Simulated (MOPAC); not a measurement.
# PM7 on CaS: a test of settings, part 2 of 2

Which settings matter? One reference run, then one change at a time; some changes are unwise on purpose.

MOPAC 23.2.5.

### Step 9. Change: cluster = 4x4x4

run.mop reads:

```
PM7 1SCF GRADIENTS AUX(PRECISION=6) THREADS=1
crystal as a cluster of 4x4x4 conventional cells

Ca 0.000000 1 0.000000 1 0.000000 1
S 1.738433 1 1.738433 1 1.738433 1
Ca 0.000000 1 0.000000 1 3.476865 1
S 1.738433 1 1.738433 1 5.215298 1
Ca 0.000000 1 0.000000 1 6.953731 1
S 1.738433 1 1.738433 1 8.692164 1
Ca 0.000000 1 0.000000 1 10.430596 1
S 1.738433 1 1.738433 1 12.169029 1
Ca 0.000000 1 3.476865 1 0.000000 1
S 1.738433 1 5.215298 1 1.738433 1
Ca 0.000000 1 3.476865 1 3.476865 1
S 1.738433 1 5.215298 1 5.215298 1
Ca 0.000000 1 3.476865 1 6.953731 1
S 1.738433 1 5.215298 1 8.692164 1
Ca 0.000000 1 3.476865 1 10.430596 1
S 1.738433 1 5.215298 1 12.169029 1
Ca 0.000000 1 6.953731 1 0.000000 1
S 1.738433 1 8.692164 1 1.738433 1
Ca 0.000000 1 6.953731 1 3.476865 1
S 1.738433 1 8.692164 1 5.215298 1
Ca 0.000000 1 6.953731 1 6.953731 1
S 1.738433 1 8.692164 1 8.692164 1
Ca 0.000000 1 6.953731 1 10.430596 1
S 1.738433 1 8.692164 1 12.169029 1
Ca 0.000000 1 10.430596 1 0.000000 1
S 1.738433 1 12.169029 1 1.738433 1
Ca 0.000000 1 10.430596 1 3.476865 1
S 1.738433 1 12.169029 1 5.215298 1
Ca 0.000000 1 10.430596 1 6.953731 1
S 1.738433 1 12.169029 1 8.692164 1
Ca 0.000000 1 10.430596 1 10.430596 1
S 1.738433 1 12.169029 1 12.169029 1
Ca 3.476865 1 0.000000 1 0.000000 1
S 5.215298 1 1.738433 1 1.738433 1
Ca 3.476865 1 0.000000 1 3.476865 1
S 5.215298 1 1.738433 1 5.215298 1
Ca 3.476865 1 0.000000 1 6.953731 1
S 5.215298 1 1.738433 1 8.692164 1
Ca 3.476865 1 0.000000 1 10.430596 1
S 5.215298 1 1.738433 1 12.169029 1
Ca 3.476865 1 3.476865 1 0.000000 1
S 5.215298 1 5.215298 1 1.738433 1
Ca 3.476865 1 3.476865 1 3.476865 1
S 5.215298 1 5.215298 1 5.215298 1
Ca 3.476865 1 3.476865 1 6.953731 1
S 5.215298 1 5.215298 1 8.692164 1
Ca 3.476865 1 3.476865 1 10.430596 1
S 5.215298 1 5.215298 1 12.169029 1
Ca 3.476865 1 6.953731 1 0.000000 1
S 5.215298 1 8.692164 1 1.738433 1
Ca 3.476865 1 6.953731 1 3.476865 1
S 5.215298 1 8.692164 1 5.215298 1
Ca 3.476865 1 6.953731 1 6.953731 1
S 5.215298 1 8.692164 1 8.692164 1
Ca 3.476865 1 6.953731 1 10.430596 1
S 5.215298 1 8.692164 1 12.169029 1
Ca 3.476865 1 10.430596 1 0.000000 1
S 5.215298 1 12.169029 1 1.738433 1
Ca 3.476865 1 10.430596 1 3.476865 1
S 5.215298 1 12.169029 1 5.215298 1
Ca 3.476865 1 10.430596 1 6.953731 1
S 5.215298 1 12.169029 1 8.692164 1
Ca 3.476865 1 10.430596 1 10.430596 1
S 5.215298 1 12.169029 1 12.169029 1
Ca 6.953731 1 0.000000 1 0.000000 1
S 8.692164 1 1.738433 1 1.738433 1
Ca 6.953731 1 0.000000 1 3.476865 1
S 8.692164 1 1.738433 1 5.215298 1
Ca 6.953731 1 0.000000 1 6.953731 1
S 8.692164 1 1.738433 1 8.692164 1
Ca 6.953731 1 0.000000 1 10.430596 1
S 8.692164 1 1.738433 1 12.169029 1
Ca 6.953731 1 3.476865 1 0.000000 1
S 8.692164 1 5.215298 1 1.738433 1
Ca 6.953731 1 3.476865 1 3.476865 1
S 8.692164 1 5.215298 1 5.215298 1
Ca 6.953731 1 3.476865 1 6.953731 1
S 8.692164 1 5.215298 1 8.692164 1
Ca 6.953731 1 3.476865 1 10.430596 1
S 8.692164 1 5.215298 1 12.169029 1
Ca 6.953731 1 6.953731 1 0.000000 1
S 8.692164 1 8.692164 1 1.738433 1
Ca 6.953731 1 6.953731 1 3.476865 1
S 8.692164 1 8.692164 1 5.215298 1
Ca 6.953731 1 6.953731 1 6.953731 1
S 8.692164 1 8.692164 1 8.692164 1
Ca 6.953731 1 6.953731 1 10.430596 1
S 8.692164 1 8.692164 1 12.169029 1
Ca 6.953731 1 10.430596 1 0.000000 1
S 8.692164 1 12.169029 1 1.738433 1
Ca 6.953731 1 10.430596 1 3.476865 1
S 8.692164 1 12.169029 1 5.215298 1
Ca 6.953731 1 10.430596 1 6.953731 1
S 8.692164 1 12.169029 1 8.692164 1
Ca 6.953731 1 10.430596 1 10.430596 1
S 8.692164 1 12.169029 1 12.169029 1
Ca 10.430596 1 0.000000 1 0.000000 1
S 12.169029 1 1.738433 1 1.738433 1
Ca 10.430596 1 0.000000 1 3.476865 1
S 12.169029 1 1.738433 1 5.215298 1
Ca 10.430596 1 0.000000 1 6.953731 1
S 12.169029 1 1.738433 1 8.692164 1
Ca 10.430596 1 0.000000 1 10.430596 1
S 12.169029 1 1.738433 1 12.169029 1
Ca 10.430596 1 3.476865 1 0.000000 1
S 12.169029 1 5.215298 1 1.738433 1
Ca 10.430596 1 3.476865 1 3.476865 1
S 12.169029 1 5.215298 1 5.215298 1
Ca 10.430596 1 3.476865 1 6.953731 1
S 12.169029 1 5.215298 1 8.692164 1
Ca 10.430596 1 3.476865 1 10.430596 1
S 12.169029 1 5.215298 1 12.169029 1
Ca 10.430596 1 6.953731 1 0.000000 1
S 12.169029 1 8.692164 1 1.738433 1
Ca 10.430596 1 6.953731 1 3.476865 1
S 12.169029 1 8.692164 1 5.215298 1
Ca 10.430596 1 6.953731 1 6.953731 1
S 12.169029 1 8.692164 1 8.692164 1
Ca 10.430596 1 6.953731 1 10.430596 1
S 12.169029 1 8.692164 1 12.169029 1
Ca 10.430596 1 10.430596 1 0.000000 1
S 12.169029 1 12.169029 1 1.738433 1
Ca 10.430596 1 10.430596 1 3.476865 1
S 12.169029 1 12.169029 1 5.215298 1
Ca 10.430596 1 10.430596 1 6.953731 1
S 12.169029 1 12.169029 1 8.692164 1
Ca 10.430596 1 10.430596 1 10.430596 1
S 12.169029 1 12.169029 1 12.169029 1
Tv 13.907462 1 0.000000 1 0.000000 1
Tv 0.000000 1 13.907462 1 0.000000 1
Tv 0.000000 1 0.000000 1 13.907462 1
```

The run is started by

```console
$ mopac run.mop
```

Output, cut to the lines that bear on the results:

```text
[...]
           Empirical Formula: Ca64 S64  =   128 atoms
[...]
     SCF FIELD WAS ACHIEVED
[...]
                                                       MOPAC v23.2.5 Linux
          FINAL HEAT OF FORMATION =      -4192.27158 KCAL/MOL =  -17540.46429 KJ/MOL
          H.o.F. per unit cell    =        -65.50424 KCAL, for 64 unit cells, unit cell = Ca1 S1
          GRADIENT NORM           =        230.92859          =       20.41140 PER ATOM
          IONIZATION POTENTIAL    =          7.976096 EV
          HOMO LUMO ENERGIES (EV) =         -7.976 -7.976
          NO. OF FILLED LEVELS    =        256
          MOLECULAR WEIGHT        =       4616.9600         POINT GROUP:  C3v
          VOLUME OF UNIT CELL     =       2689.947 CUBIC ANGSTROMS
          DENSITY                 =          2.850 GRAMS/CC
                              A   =         13.907 ANGSTROMS
                              B   =         13.907 ANGSTROMS
                              C   =         13.907 ANGSTROMS
[...]
              NET ATOMIC CHARGES AND DIPOLE CONTRIBUTIONS
  ATOM NO.   TYPE          CHARGE      No. of ELECS.   s-Pop       p-Pop       d-Pop
    1         Ca           1.446077        0.5539     0.52706     0.02686
    2          S          -1.446077        7.4461     1.95104     5.49356     0.00147
    3         Ca           1.446077        0.5539     0.52706     0.02686
    4          S          -1.446077        7.4461     1.95104     5.49356     0.00147
    5         Ca           1.446077        0.5539     0.52706     0.02686
    6          S          -1.446077        7.4461     1.95104     5.49356     0.00147
    7         Ca           1.446077        0.5539     0.52706     0.02686
    8          S          -1.446077        7.4461     1.95104     5.49356     0.00147
    9         Ca           1.446077        0.5539     0.52706     0.02686
   10          S          -1.446077        7.4461     1.95104     5.49356     0.00147
   11         Ca           1.446077        0.5539     0.52706     0.02686
   12          S          -1.446077        7.4461     1.95104     5.49356     0.00147
[...]
 * JOB ENDED NORMALLY *
[...]
```

Wall time 30 s (1 thread of Arm Neoverse N1, shared host); peak memory 0.16 GiB.

Against the reference run the gap moves by -0.13 eV and the energy by -78.7 meV/atom. Another cluster folds other k-points onto the zone centre, and changes which images the real-space sums reach.

### Step 10. Results

The summary covers parts 1 to 2.

| change | ends | gap (eV) | energy (meV/atom) | pressure (GPa) | time |
| --- | --- | --- | --- | --- | --- |
| none | converged | 0.13 | 0 | – | 7.8 s |
| method = MNDOD | refused | – | – | – | 0.06 s |
| method = PM6-D3H4 | converged | +4.56 | – | – | 11 s |
| method = AM1 | converged | +2.84 | – | – | 32 s |
| method = PM6-ORG | converged | +2.70 | – | – | 93 s |
| CHARGE = 2 | refused | – | – | – | 0.06 s |
| cluster = 1x1x1 | refused | – | – | – | 0.06 s |
| cluster = 4x4x4 | converged | -0.13 | -78.7 | – | 30 s |

The first row holds values, the others changes from it. Keys are the program's: temperature in eV (tblite) or K (CP2K), cutoffs in Ry, CUTOFP in Å. cluster = 4x4x4 moves the energy by -78.7 meV/atom. 3 of the 7 changes gave no result. The changed runs test settings; they are no properties of the crystal.
